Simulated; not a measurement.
An ordered 6-atom cell of B3SbN2 on the zincblende lattice (no longer in that coordination), 6 atoms and 34 valence electrons in a cell of about 62 Å³, was run 5 times in a plane-wave code, each time on 4 threads of AMD EPYC 9B45 (Zen 5), with other jobs on the host. The times are single readings and vary with the host's load.

```
                  run   k mesh  irreducible k  cutoff (eV)  plane waves  bands  SCF iterations  wall time  peak host memory (GiB)
      relaxation, PBE  12×12×4             69          420         1239     23             193       22 s                    0.54
   relaxation, r2SCAN  12×12×4             69          500         1559     23              53       13 s                     0.6
           bands, PBE  12×12×4             69          420         1239     22               8      1.4 s                    0.45
 single point, r2SCAN  12×12×4             69          500         1559     22              10      2.3 s                    0.56
single point, PBE+SOC  12×12×4             69          420         1239     44              11      6.4 s                    0.87
```

The slowest run (relaxation, PBE) took about 16 times as long as the quickest (bands, PBE).

Only the levels marked +SOC include spin-orbit coupling.
